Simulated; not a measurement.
B4Sb3As as one 8-atom ordering (I-42m) on the zincblende lattice at its r2SCAN geometry, run in a PAW code at 2 levels of theory. Non-magnetic throughout. Whether this structure exists isn't addressed.

The PBE+SOC input:
```yaml
crystal:
  lattice:
    - [-2.5675534512, 2.5675534512, 5.1281903565]
    - [2.5675534512, -2.5675534512, 5.1281903565]
    - [2.5675534512, 2.5675534512, -5.1281903565]
  atoms:
    - { symbol: As, position: [0.0, 0.0, 0.0] }
    - { symbol: B, position: [0.6456946505, 0.6456946505, 0.5310836311] }
    - { symbol: Sb, position: [0.25, 0.75, 0.5] }
    - { symbol: B, position: [0.8853889806, 0.3543053495, 0.0] }
    - { symbol: Sb, position: [0.5, 0.5, 0.0] }
    - { symbol: B, position: [0.1146110194, 0.1146110194, 0.4689163689] }
    - { symbol: Sb, position: [0.75, 0.25, 0.5] }
    - { symbol: B, position: [0.3543053495, 0.8853889806, 0.0] }
kpoints:
  mp_grid: { grid: [8, 8, 8] }
  band_path:
    path:
      - [0.0, 0.0, 0.0]
      - [0.0, 0.0, 0.5]
      - [0.25, 0.25, 0.25]
      - [0.0, 0.5, 0.0]
      - [0.5, 0.5, -0.5]
      - [0.312668705, 0.687331295, -0.312668705]
      - [-0.312668705, 0.312668705, 0.312668705]
      - [-0.12533741, 0.12533741, 0.5]
      - [0.5, 0.5, -0.12533741]
      - [0.148438, 0.148438, -0.148438]
    npoints: 1
hamiltonian:
  xc: pbe
scf:
  occupations: { method: fermi_dirac, width: 0.02 }
  n_extra_bands: 12
magnetization:
  noncollinear: true
  spin_orbit: true
output:
  forces: true
  stress: true
  eigenvalues: true
  write_density: true
  write_potential: true
  elf: true
  volumetric_format: npy
```

Main results, then, where recorded, the levels near the gap in eV from the Fermi energy (columns number the bands from 0), one row a point of the path (Γ, X, P, N, M, S, S₀, R, G, Γ–M (0.30)):
```
Crystal: 8 atoms, lattice volume = 135.227 Å³
Symmetry: 8 space group operations + 8 with time reversal
Magnetic group: BNS 121.328 (UNI 988)
```
```
Basis set: ecut = 420 eV, 2665 PW (Γ)
Bands: 84, of which v1, the nominal top of the filled ones, is band 72 counted from 1 (71 counted from 0)
k-points: 59 of 512 (time reversal used)
Free energy (F): -24938.239906 eV
Fermi energy:    11.121862 eV
--- Forces (eV/Å), atoms counted from 1 ---
  atom   1  As      0.00000      0.00000      0.00000
  atom   2  B     -0.00185    -0.00185      0.01308
  atom   3  Sb      0.00000      0.00000      0.00000
  atom   4  B       0.00185    -0.00185    -0.01308
  atom   5  Sb      0.00000      0.00000      0.00000
  atom   6  B       0.00185      0.00185      0.01308
  atom   7  Sb      0.00000      0.00000      0.00000
  atom   8  B     -0.00185      0.00185    -0.01308
--- Stress (GPa, compression-positive) ---
        1.482073       0.000000       0.000000
        0.000000       1.482073       0.000000
        0.000000       0.000000       1.449426
  P = ⅓ Tr σ = 1.4712 GPa (14.712 kbar)
```
```tsv
band_64	band_65	band_66	band_67	band_68	band_69	band_70	band_71	band_72	band_73	band_74	band_75	band_76	band_77
-3.985	-3.985	-0.696	-0.696	-0.380	-0.380	-0.356	-0.356	0.395	0.395	0.896	0.896	2.267	2.267
-2.157	-2.157	-1.966	-1.966	-1.903	-1.903	-1.698	-1.698	1.114	1.114	1.759	1.759	2.163	2.163
-2.457	-2.457	-2.309	-2.309	-1.922	-1.922	-1.805	-1.805	1.719	1.719	2.092	2.092	2.647	2.647
-3.602	-3.602	-3.483	-3.483	-2.483	-2.483	-2.060	-2.060	2.169	2.169	2.465	2.465	2.803	2.803
-3.113	-3.113	-2.919	-2.919	-2.762	-2.762	-2.486	-2.486	0.464	0.464	0.478	0.478	0.842	0.842
-3.543	-3.532	-3.289	-3.281	-2.221	-2.124	-1.929	-1.853	0.614	0.615	2.338	2.345	2.838	2.838
-3.543	-3.532	-3.289	-3.281	-2.221	-2.124	-1.929	-1.853	0.614	0.615	2.338	2.345	2.838	2.838
-2.588	-2.551	-2.375	-2.308	-2.267	-2.120	-1.903	-1.869	1.446	1.488	2.080	2.115	2.941	2.948
-2.588	-2.551	-2.375	-2.308	-2.267	-2.120	-1.903	-1.869	1.446	1.488	2.080	2.115	2.941	2.948
-3.863	-3.863	-1.216	-1.216	-0.907	-0.907	-0.792	-0.792	0.369	0.369	1.169	1.169	2.246	2.246
```

PBE+SOC gives an indirect gap of 0.73 eV, from Γ to Γ–M (0.30 of the way from Γ); the least direct gap is 0.75 eV at Γ.

r2SCAN. Against the first input these blocks differ (the band path and keys that only write files left aside):
```yaml
hamiltonian:
  xc: r2scan
scf:
  occupations: { method: fixed }
  n_extra_bands: 6
```
(magnetization left out)

```
Basis set: ecut = 500 eV, 3467 PW (Γ)
Bands: 42, of which v1, the nominal top of the filled ones, is band 36 counted from 1 (35 counted from 0)
k-points: 59 of 512 (time reversal used)
Free energy (F): -24986.293466 eV
Fermi energy:    10.631047 eV
--- Forces (eV/Å), atoms counted from 1 ---
  atom   1  As      0.00000      0.00000      0.00000
  atom   2  B       0.00108      0.00108      0.00047
  atom   3  Sb      0.00000      0.00000      0.00000
  atom   4  B     -0.00108      0.00108    -0.00047
  atom   5  Sb      0.00000      0.00000      0.00000
  atom   6  B     -0.00108    -0.00108      0.00047
  atom   7  Sb      0.00000      0.00000      0.00000
  atom   8  B       0.00108    -0.00108    -0.00047
--- Stress (GPa, compression-positive) ---
        0.002919       0.000000       0.000000
        0.000000       0.002919       0.000000
        0.000000       0.000000      -0.032676
  P = ⅓ Tr σ = -0.0089 GPa (-0.089 kbar)
```
```tsv
band_32	band_33	band_34	band_35	band_36	band_37	band_38
-3.894	-0.032	0.000	0.000	0.960	1.549	3.143
-1.832	-1.614	-1.510	-1.416	1.751	2.444	2.845
-2.066	-2.066	-1.579	-1.457	2.378	2.778	3.368
-3.309	-3.265	-2.151	-1.734	2.846	3.124	3.539
-2.747	-2.747	-2.312	-2.312	1.043	1.043	1.424
-3.171	-3.116	-1.831	-1.547	1.202	3.051	3.560
-3.171	-3.116	-1.831	-1.547	1.202	3.051	3.560
-2.208	-2.033	-1.826	-1.585	2.121	2.802	3.693
-2.208	-2.033	-1.826	-1.585	2.121	2.802	3.693
-3.764	-0.658	-0.482	-0.482	0.941	1.826	2.900
```

The r2SCAN gap is indirect, 0.94 eV (Γ to Γ–M (0.30 of the way from Γ)), below the direct gap of 0.96 eV at Γ. Least and direct gap differ so little that the kind isn't settled. The mean stress is close to zero (-0.01 GPa).

Totals of different functionals, or with and without spin-orbit coupling, can't be compared.

Only the levels marked +SOC include spin-orbit coupling.

Run times: 5 timed runs behind this (inputs of 8 atoms) took 28 s to 2.5 min of wall time each (median 48 s), on 4 threads of Intel Xeon at 2.5 GHz (Skylake/Cascade Lake). Of these: PBE band structure, 28 s; r2SCAN single point, 35 s; PBE relaxation, 48 s; r2SCAN relaxation, 80 s. Launch command: `dft run input.yaml --threads 4 --pin off --max-ram 6451MiB --backend cpu --events-out ev --progress --plain --runs-dir out`. The times give a sense of scale, and aren't a controlled comparison. The hosts were shared, and the program was a development build.
